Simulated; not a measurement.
# Structures of Y$_{3}$Cl$_{2}$: which is lowest?

Plane-wave DFT with scalar-relativistic PAW potentials, cutoff 420 eV, Γ-centred meshes chosen by cell and gap, Gaussian smearing with energies taken to zero width. Every cell was relaxed (cell and atoms) in a run of its own, within the symmetry of its start. Functional: PBE.

Relaxed structures (starts from databases or built by putting these elements on another compound's sites):
A. R32, 5 atoms in the computed cell, a = 6.134 Å, c = 12.023 Å; sites (symmetry × multiplicity) Y .2 × 9, Cl 3. × 6; start: built
B. R-3m, 5 atoms in the computed cell, a = 3.592 Å, c = 34.341 Å; sites (symmetry × multiplicity) Y -3m × 3 + 3m × 6, Cl 3m × 6; start: built

Rank them by energy. Could pressure change the order?

| structure | group | E − E(lowest) (meV/atom) | V (Å³/atom) | gap on mesh (eV) |
| --- | --- | --- | --- | --- |
| B | R-3m | 0.0 | 25.58 | 0.00 |
| A | R32 | 176 | 26.11 | 0.00 |

B is lowest, 176 meV/atom under A. The lowest is also the densest of these, so pressure wouldn't bring one of the others in at first order. Other structures may lie lower than all of these, and vibrations aren't counted.

Spin polarisation was left out, and a magnetic state may lie lower.

Run times: of two timed runs behind this (PBE cell relaxation; inputs of 5 atoms), the shorter took 2.6 min of wall time and the longer 3.8 min, on one thread of Intel Xeon Platinum 8259CL (Skylake/Cascade Lake). The hosts were shared, so the times are rough. The program was a development build.
